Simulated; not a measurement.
BCl2: a two-dimensional sheet

The cell was found from a structure generator's guess, not taken from experiment.

All numbers below come from an electronic-structure code, DFT PBE, scalar-relativistic, plane waves, PAW. Settings: cutoff 420 eV, Γ-centred mesh 12×12×1 on the computed 3-atom cell, Gaussian smearing of 0.10 eV; no spin polarisation.

Only a and b repeat, and vacuum parts the sheet from its images along c.

```
B Cl
1.0
     4.25803    0.00000    0.00000
     0.00000    4.25803    0.00000
     0.00000    0.00000   23.80000
B Cl
1 2
Cartesian
  2.1290 2.1290 7.0000
  2.1290 0.0000 7.0000
  0.0000 2.1290 7.0000
```

Formation energies are uncorrected and refer to the elements' standard structures at the same level (Cl₂ as a molecule).

For BCl2, the layer group is p4/mmm (No. 61). The in-plane cell is a = 4.258 Å, b = 4.258 Å, γ = 90.0°. The area per atom is 6.04 Å² and the thickness between the outermost nuclei is 0.00 Å. The energy over the elements is +0.52 eV/atom, the band gap over mesh and path is none (metal or semimetal) and the density of states at the Fermi level is 0.4 states/eV per cell. The löwdin character within 0.5 eV of the Fermi level is B 2p 46 %, B 2s 23 %, Cl 3p 19 %, unprojected 7 % and the bader charges (e) is B1 0.79, Cl2 -0.40, Cl3 -0.40.

Levels along Γ–X–M–Γ, in eV from the Fermi level, sorted by energy at each point. Points in fractions of the primitive reciprocal vectors: Γ (0.000 0.000 0.000), X (0.000 0.500 0.000), M (0.500 0.500 0.000).
| point | k (1/Å, with 2π) | band 6 | band 7 | band 8 | band 9 | band 10 | band 11 | band 12 |
| --- | --- | --- | --- | --- | --- | --- | --- | --- |
| Γ | 0.000 | -3.30 | -2.39 | -1.92 | -1.92 | 2.81 | 4.22 | 5.06 |
| - | 0.105 | -3.22 | -2.41 | -1.97 | -1.89 | 2.73 | 4.26 | 5.10 |
| - | 0.211 | -3.05 | -2.48 | -2.12 | -1.76 | 2.54 | 4.39 | 5.21 |
| - | 0.316 | -2.96 | -2.60 | -2.33 | -1.38 | 2.29 | 4.60 | 5.41 |
| - | 0.422 | -2.98 | -2.75 | -2.56 | -0.74 | 2.05 | 4.84 | 5.68 |
| - | 0.527 | -3.04 | -2.94 | -2.77 | 0.09 | 1.86 | 4.41 | 5.42 |
| - | 0.632 | -3.14 | -3.10 | -2.91 | 1.02 | 1.74 | 3.33 | 5.82 |
| X | 0.738 | -3.24 | -3.13 | -2.96 | 1.70 | 1.76 | 2.54 | 6.25 |
| - | 0.843 | -3.50 | -3.24 | -2.57 | 1.60 | 1.76 | 2.53 | 6.29 |
| - | 0.949 | -3.65 | -3.23 | -2.11 | 1.36 | 1.79 | 2.49 | 6.37 |
| - | 1.054 | -3.55 | -3.21 | -1.68 | 1.02 | 1.82 | 2.42 | 6.38 |
| - | 1.159 | -3.42 | -3.19 | -1.28 | 0.66 | 1.87 | 2.32 | 5.83 |
| - | 1.265 | -3.17 | -3.04 | -0.95 | 0.34 | 1.94 | 2.19 | 5.06 |
| - | 1.370 | -3.16 | -2.53 | -0.73 | 0.12 | 2.01 | 2.09 | 4.45 |
| M | 1.476 | -3.15 | -2.34 | -0.65 | 0.04 | 2.05 | 2.05 | 4.20 |
| - | 1.625 | -3.12 | -2.71 | -0.78 | 0.19 | 1.61 | 2.53 | 4.62 |
| - | 1.774 | -3.55 | -3.02 | -1.03 | 0.60 | 0.73 | 3.60 | 5.38 |
| - | 1.923 | -3.88 | -2.88 | -1.30 | -0.22 | 1.15 | 4.88 | 5.49 |
| - | 2.072 | -3.66 | -2.71 | -1.54 | -1.13 | 1.72 | 4.98 | 5.75 |
| - | 2.221 | -3.19 | -2.55 | -1.83 | -1.75 | 2.26 | 4.57 | 5.37 |
| - | 2.370 | -3.17 | -2.44 | -2.00 | -1.88 | 2.66 | 4.31 | 5.14 |
| Γ | 2.519 | -3.30 | -2.39 | -1.92 | -1.92 | 2.81 | 4.22 | 5.06 |

The last run used a 12×12×1 mesh for its 3-atom cell and Gaussian smearing of 0.10 eV. An odd number of electrons in the primitive cell allows no gap without spin; a larger cell or a magnetic state could open one. The cell is a metal run without spin; a magnetic state may lie lower.

Timing: one of the runs behind this, the PBE single point (3 atoms in its input), took 1.9 min on one thread of Arm Neoverse N1, with a peak memory of 0.57 GiB. The command was `dft run input.yaml --threads 1 --pin off --max-ram 2048MiB --backend cpu --events-out ev --progress --plain --runs-dir out`. The host was shared, so the time is rough. The program was a development build.
